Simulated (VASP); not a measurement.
# SrO: optical spectrum of independent particles, by functional and spin-orbit coupling

SrO, Fm-3m (no. 225), 2 atoms in the cell.

| Functional | Spin-orbit coupling | ε at zero frequency, electronic | Refractive index at 633 nm | Refractive index at 1064 nm | Direct gap on the mesh (eV) | Time (s) |
|---|---|---|---|---|---|---|
| PBE | no | 3.92 | 2.04 | 2.00 | 3.35 | 7.6 |
| LDA | no | 4.06 | 2.08 | 2.04 | 3.18 | 6.3 |
| PBEsol | no | 4.02 | 2.07 | 2.03 | 3.24 | 7.6 |
| r2SCAN | no | 3.56 | 1.93 | 1.90 | 3.82 | 47 |
| AM05 | no | 3.96 | 2.05 | 2.01 | 3.30 | 8.9 |
| PBE | yes | 3.92 | 2.04 | 2.00 | 3.31 | 29 |

Limits: The 8×8×8 mesh is coarse for a spectrum: peaks stand apart that a denser mesh merges; the pull between electron and hole is left out; the onset follows the functional's gap, which semilocal functionals usually make too small.

## Input of the first row

INCAR:
```
ALGO = Normal
CSHIFT = 0.1
EDIFF = 1E-7
ENCUT = 460
GGA = PE
ISMEAR = 0
KPAR = 4
LASPH = T
LCHARG = F
LOPTICS = T
LWAVE = T
NBANDS = 24
NEDOS = 2000
PREC = Accurate
SIGMA = 0.02
```

KPOINTS:
```
k-points
0
Gamma
  8 8 8
```

POSCAR:
```
SrO
1.0
    0.0000000000      2.5663000000      2.5663000000
    2.5663000000      0.0000000000      2.5663000000
    2.5663000000      2.5663000000      0.0000000000
Sr O
1 1
Direct
    0.5000000000      0.5000000000      0.5000000000
    0.0000000000      0.0000000000      0.0000000000
```

Commands:
```
cat potpaw_PBE.64/Sr_sv/POTCAR potpaw_PBE.64/O/POTCAR > POTCAR
mpirun -np 4 vasp_std > vasp.out
```

Changes of the last row against the first:
```
- NBANDS = 24
+ NBANDS = 48
+ LSORBIT = True
+ MAGMOM = 6*0
+ GGA_COMPAT = False
- mpirun -np 4 vasp_std > vasp.out
+ mpirun -np 4 vasp_ncl > vasp.out
```

VASP 6.6.1 took 7.6 s on 4 cores (AMD EPYC 9R14 (Zen 4)), a shared host.
